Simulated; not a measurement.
## Ti2I2N2F, a cell with a point defect

```xyz
7
Lattice="4.0478 0.0029 -0.0003 0.0026 3.6079 0.0014 -0.0007 0.0035 9.2005" Properties=species:S:1:pos:R:3 pbc="T T T"
N     3.9944    0.1913    9.0349
N     1.9616    1.8266    0.2600
Ti    3.8883    1.8285    0.5474
Ti    1.9642    3.4979    8.4146
I     0.0694    3.5266    2.8015
I     1.9379    1.6303    6.4487
F     2.0682    1.5380    3.4331
```

Single point with PBE, with U_eff = 5.12 eV on Ti d (all-electron-ortho-atomic projectors), collinear spin. Cutoff 420 eV, PAW datasets, 5×5×2 (shifted by 0, 0.5, 0 steps) k mesh, fermi-dirac filling (width 0.1 eV).

No atom carries over 0.3 μB, and the net moment is 0.75 μB a cell; the state need not be the lowest.

**Question.** Where is the largest force?

**Answer.** The largest is on N1: 4.94 eV/Å, components (-0.22, -3.73, -3.23). It makes 162° with the line to a nearest neighbour, Ti3 at 1.79 Å, pointing away from it.

**Question.** What happens at the Fermi level?

**Answer.** It is a metal, with about 1.9 states/eV a cell as the mean within 0.25 eV of the Fermi level, mostly I p (59 %) and F p (28 %).

**Question.** What does the stress say?

**Answer.** The pressure is 6.1 GPa (compression positive), so with the atoms held at these fractions the cell would first expand; the forces are large, so a full relaxation may end otherwise. The principal stresses 0.5, 6.1, 11.7 GPa differ, so its shape would change too.

**Question.** Describe some of the short contacts.

**Answer.** N–Ti at 1.79 Å: least valence density 1.19 e/Å³ and ELF 0.44 there. I–Ti at 2.62 Å: least valence density 0.43 e/Å³ and ELF 0.43 there. I–F at 2.65 Å: least valence density 0.23 e/Å³ and ELF 0.14 there. These are pseudo-fields; inside the PAW spheres they differ from the all-electron ones.

Origin: a cell with a point defect, so it need not be a known compound. Caveats: the k mesh is coarse if the cell is a metal; atoms or cell far from equilibrium.

Run time: the run behind this (7 atoms in its input) needed 46 s (wall time) on one thread (processor not recorded). The command was `dft run input.yaml --threads 1 --pin off --max-ram 2560MiB --backend cpu --events-out ev --progress --plain --runs-dir out`. The program was a development build.
